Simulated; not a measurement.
All numbers below come from DFT PBE, scalar-relativistic, plane waves, PAW. Settings: cutoff 420 eV, Γ-centred meshes spaced at most about 0.3 Å⁻¹, and about 0.25 Å⁻¹ or finer for metals (2π included), Gaussian smearing. No spin polarisation.

Each guess is relaxed in cell and atoms at zero pressure, on a coarse mesh first where it starts far from rest and then on a converged one. The steps can't lower the symmetry of the start, but it can rise. Energies are static (0 K, no zero-point motion).

Two unrelaxed guesses for B3C:

Guess 1.

```xyz
4
Lattice="3.5968 0.0000 0.0000 0.0000 3.5968 0.0000 0.0000 0.0000 3.1089" Properties=species:S:1:pos:R:3 pbc="T T T"
B     1.7984    1.7984    0.0000
B     0.0000    1.7984    1.5545
B     1.7984    0.0000    1.5545
C     0.0000    0.0000    0.0000
```

Guess 2.

```xyz
4
Lattice="0.0000 2.6283 2.6283 2.6283 0.0000 2.6283 2.6283 2.6283 0.0000" Properties=species:S:1:pos:R:3 pbc="T T T"
B     3.9424    3.9424    3.9424
B     1.3141    1.3141    1.3141
B     2.6283    2.6283    2.6283
C     0.0000    0.0000    0.0000
```

Task: Do they relax into the same structure? If not, which is lower?

Result: No. Guess 1 ends lower, by 184 meV/atom. Guess 1: P4/mmm at 10.1 Å³/atom → P4/mmm at 6.2 Å³/atom; Guess 2: Fm-3m at 9.1 Å³/atom → Fm-3m (BiF3 (D0_3) type) at 6.5 Å³/atom. Counting B atoms around C (those within 1.25 times the shortest such distance or 1.15 times the sum of covalent radii; a plus sign parts nearer from farther groups; the shortest distance is added where it is long for a bond), the end of guess 1 has C 12 from 2.0 Å and the end of guess 2 has C 8+6 from 2.0 Å. End of guess 1. Conventional cell: a = 3.010 Å, c = 2.729 Å. B on a site of symmetry 4/mmm has 8 B at 2.03 Å and 4 C at 2.13 Å; around B on a site of symmetry mmm lie 4 C at 2.03 Å and 8 B at 2.03–2.13 Å; C has 12 B at 2.03–2.13 Å. End of guess 2. Conventional cell: a = 4.693 Å. B on a site of symmetry m-3m is surrounded by 8 B at 2.03 Å and 6 C at 2.35 Å; B on a site of symmetry -43m is surrounded by 4 B at 2.03 Å, 4 C at 2.03 Å and 6 B at 2.35 Å; C has 8 B at 2.03 Å and 6 B at 2.35 Å.

Ends held by symmetry can be saddle points. Neither end is the lowest form computed: that has space group R-3m (No. 166) and lies 1.93 eV/atom below the better end. Even the lowest of the cells shown lies +2.23 eV/atom against the elements. In Fm-3m, P4/mmm an odd number of electrons in the primitive cell allows no gap without spin; a larger cell or a magnetic state could open one. Some structure types and database cells were kept out of the candidates from the start, so a known form may be missing.
